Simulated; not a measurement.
The calculation used DFT PBE, scalar-relativistic, plane waves, PAW. Settings of the last relaxation (5-atom cell): 420 eV, 12×12×8 k points, Gaussian smearing of 0.10 eV, no spin polarisation.

Formation energies are uncorrected and refer to the elements' standard structures at the same level.

Question: Suggest a trial structure for a trigonal metal made of Al and Cu, with a formation energy near −0.16 eV/atom and about 15 Å³ per atom, in a cell of 5 atoms.

Answer: Al₃Cu₂, space group P-3m1 (No. 164). Al on a site of symmetry -3m has 6 Cu at 2.52 Å and 6 Al at 2.98 Å; around Al on a site of symmetry 3m lie 5 Cu at 2.46–2.58 Å and 6 Al at 2.82–2.98 Å; Cu has 8 Al at 2.46–2.58 Å and 3 Cu at 2.88 Å.

Space group P-3m1 (No. 164). a = 4.143 Å, b = 4.143 Å, c = 5.040 Å, α = 90.00°, β = 90.00°, γ = 120.00°
| atom | site | symmetry | x | y | z |
| --- | --- | --- | --- | --- | --- |
| Al | 1a | -3m. | 0.0000 | 0.0000 | 0.0000 |
| Al | 2d | 3m. | 0.3333 | 0.6667 | 0.6487 |
| Cu | 2d | 3m. | 0.3333 | 0.6667 | 0.1597 |

The volume per atom is 14.98 Å³, the density is 4.61 g/cm³ and the energy over the elements is −0.16 eV/atom. The gap on the 12×12×8 mesh of the 5-atom cell is 0 eV (a metal).

The cell was found from a structure generator's guess, not taken from experiment. The answer needn't be unique; the calculation gave this one.

A structure relaxed within its symmetry needn't be a true minimum.

Wall time of the runs with 5 atoms in the input, where recorded: PBE single point, 2.4 s; PBE cell relaxation (2 runs), 14 to 71 s each. They ran on one thread of Arm Neoverse V2. Launch command: `dft run input.yaml --threads 1 --pin off --max-ram 2560MiB --backend cpu --events-out ev --progress --plain --runs-dir out`. The times give a sense of scale, and aren't a controlled comparison. The hosts were shared with other jobs. The program was a development build.
